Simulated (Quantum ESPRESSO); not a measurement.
A run of Quantum ESPRESSO 7.5:

pw.in

```
&CONTROL
  calculation = 'scf'
  prefix = 'pwscf'
  outdir = './tmp'
  pseudo_dir = './pseudo'
  tprnfor = .true.
  disk_io = 'low'
/
&SYSTEM
  ibrav = 0
  celldm(1) = 8
  nat = 2
  ntyp = 2
  ecutwfc = 88
  nbnd = 19
  input_dft = 'revpbe'
  occupations = 'smearing'
  smearing = 'mp'
  degauss = 0.01469973
  nspin = 2
  starting_magnetization(1) = 0.2143
  starting_magnetization(2) = 0
  vdw_corr = 'grimme-d3'
  dftd3_version = 4
/
&ELECTRONS
  conv_thr = 2d-09
  electron_maxstep = 150
  mixing_beta = 0.3
  mixing_mode = 'local-TF'
/
ATOMIC_SPECIES
Cr    51.9961 24_Cr_14_1.7_2.1_pbe_n_v1.0.upf
N     14.0070 07_N_5_1.2_1.4_pbe_n_v1.0.upf
CELL_PARAMETERS alat
  0.6434800913269  -0.0000000000000   0.0000000000000
 -0.0000000000000   0.6434800913269   0.0000000000000
  0.0000000000000   0.0000000000000   5.6219352207617
ATOMIC_POSITIONS crystal
Cr     0.5000000000    0.5000000000    0.2941200000
N      0.0000000000    0.0000000000    0.2941200000
K_POINTS automatic
10 10 1 0 0 0
```

Contents of bands.in:

```
&CONTROL
  calculation = 'bands'
  prefix = 'pwscf'
  outdir = './tmp'
  pseudo_dir = './pseudo'
  disk_io = 'low'
  verbosity = 'high'
/
&SYSTEM
  ibrav = 0
  celldm(1) = 8
  nat = 2
  ntyp = 2
  ecutwfc = 88
  nbnd = 19
  input_dft = 'revpbe'
  occupations = 'smearing'
  smearing = 'mp'
  degauss = 0.01469973
  nspin = 2
  starting_magnetization(1) = 0.2143
  starting_magnetization(2) = 0
  vdw_corr = 'grimme-d3'
  dftd3_version = 4
/
&ELECTRONS
  conv_thr = 1d-06
  electron_maxstep = 150
  mixing_beta = 0.3
  mixing_mode = 'local-TF'
  diago_david_ndim = 4
/
ATOMIC_SPECIES
Cr    51.9961 24_Cr_14_1.7_2.1_pbe_n_v1.0.upf
N     14.0070 07_N_5_1.2_1.4_pbe_n_v1.0.upf
CELL_PARAMETERS alat
  0.6434800913269  -0.0000000000000   0.0000000000000
 -0.0000000000000   0.6434800913269   0.0000000000000
  0.0000000000000   0.0000000000000   5.6219352207617
ATOMIC_POSITIONS crystal
Cr     0.5000000000    0.5000000000    0.2941200000
N      0.0000000000    0.0000000000    0.2941200000
K_POINTS crystal
36
 0.5000000000  0.5000000000  0.0000000000 1
 0.4642857143  0.4642857143  0.0000000000 1
 0.4285714286  0.4285714286  0.0000000000 1
 0.3928571429  0.3928571429  0.0000000000 1
 0.3571428571  0.3571428571  0.0000000000 1
 0.3214285714  0.3214285714  0.0000000000 1
 0.2857142857  0.2857142857  0.0000000000 1
 0.2500000000  0.2500000000  0.0000000000 1
 0.2142857143  0.2142857143  0.0000000000 1
 0.1785714286  0.1785714286  0.0000000000 1
 0.1428571429  0.1428571429  0.0000000000 1
 0.1071428571  0.1071428571  0.0000000000 1
 0.0714285714  0.0714285714  0.0000000000 1
 0.0357142857  0.0357142857  0.0000000000 1
 0.0000000000  0.0000000000  0.0000000000 1
 0.0000000000  0.0500000000  0.0000000000 1
 0.0000000000  0.1000000000  0.0000000000 1
 0.0000000000  0.1500000000  0.0000000000 1
 0.0000000000  0.2000000000  0.0000000000 1
 0.0000000000  0.2500000000  0.0000000000 1
 0.0000000000  0.3000000000  0.0000000000 1
 0.0000000000  0.3500000000  0.0000000000 1
 0.0000000000  0.4000000000  0.0000000000 1
 0.0000000000  0.4500000000  0.0000000000 1
 0.0000000000  0.5000000000  0.0000000000 1
 0.0454545455  0.5000000000  0.0000000000 1
 0.0909090909  0.5000000000  0.0000000000 1
 0.1363636364  0.5000000000  0.0000000000 1
 0.1818181818  0.5000000000  0.0000000000 1
 0.2272727273  0.5000000000  0.0000000000 1
 0.2727272727  0.5000000000  0.0000000000 1
 0.3181818182  0.5000000000  0.0000000000 1
 0.3636363636  0.5000000000  0.0000000000 1
 0.4090909091  0.5000000000  0.0000000000 1
 0.4545454545  0.5000000000  0.0000000000 1
 0.5000000000  0.5000000000  0.0000000000 1
```

Potentials or basis: SPMS 1.0 PBE.

Command:

```console
$ OMP_NUM_THREADS=1 mpirun -n 2 pw.x -nk 2 -in pw.in > pw.out
$ OMP_NUM_THREADS=1 mpirun -n 2 pw.x -nk 2 -in bands.in > bands.out
```

Hardware: 2 MPI ranks on Arm Neoverse V1, on a shared host.

Question: How long does it take, and how much memory?

Answer: Wall time 4.4 min on 2 MPI ranks on Arm Neoverse V1, on a shared host, peak memory 0.7 GiB a rank. Counts: scf iterations 21, k pools 2, bands 19, k points 21, g dense 133209.
